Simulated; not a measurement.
Computed with an electronic-structure code, DFT PBE, scalar-relativistic, plane waves, PAW. All cells share a 420 eV cutoff and Γ-centred k meshes spaced about 0.3 Å⁻¹ or finer (0.25 for metals, 2π included). No spin polarisation in the final relaxations.

All energies are static (0 K, no zero-point motion). All come from trial cells, and lower structures may exist.

Problem. Order these relaxed structures of MgZr4N2 by energy, lowest first, with the energy over the lowest of them.
A.

```xyz
14
Lattice="3.2846 0.0000 0.0000 -1.6423 2.8446 0.0000 0.0000 0.0000 26.0337" Properties=species:S:1:pos:R:3 pbc="T T T"
Mg    1.6423    0.9482   19.5253
Mg    0.0000    1.8964    6.5084
Zr    0.0000    0.0000   22.1852
Zr    1.6423    0.9482   24.6707
Zr    0.0000    0.0000    3.8485
Zr    0.0000    1.8964    1.3630
Zr    0.0000    0.0000   16.8653
Zr    1.6423    0.9482   14.3798
Zr    0.0000    0.0000    9.1684
Zr    0.0000    1.8964   11.6539
N     0.0000    1.8964   23.3610
N     1.6423    0.9482    2.6726
N     0.0000    1.8964   15.6895
N     1.6423    0.9482   10.3442
```

B.

```xyz
7
Lattice="3.2737 0.0000 0.0000 -1.6368 2.8351 0.0000 0.0000 0.0000 13.0771" Properties=species:S:1:pos:R:3 pbc="T T T"
Mg    0.0000    0.0000    0.0000
Zr    1.6368    0.9450   10.4308
Zr    0.0000    1.8901    7.9135
Zr    0.0000    1.8901    2.6463
Zr    1.6368    0.9450    5.1636
N     0.0000    0.0000    9.1593
N     0.0000    0.0000    3.9178
```

Solution. A (0 meV/atom), B (15 meV/atom). Forms: A P6_3/mmc; B P-3m1. Counting Mg or Zr atoms around N (for each partner element, those within 1.25 times its shortest distance or 1.15 times the sum of covalent radii, where it is the nearest in units of that sum or under 1.3): A has N 6; B has N 6.

With atoms moved at random, P-3m1 came back. Without a clear test, and held by symmetry: P6_3/mmc. Some types were kept out of the candidates beforehand, so the set may lack a known form.

Timing: 4 of the runs behind this (PBE cell relaxation; inputs of 7 to 14 atoms) needed 44 s to 6.7 min of wall time each, on one thread of Arm Neoverse V2. Launch command: `dft run input.yaml --threads 1 --pin off --max-ram 2560MiB --backend cpu --events-out ev --progress --plain --runs-dir out`. The hosts were shared, so the times are rough. The program was a development build.
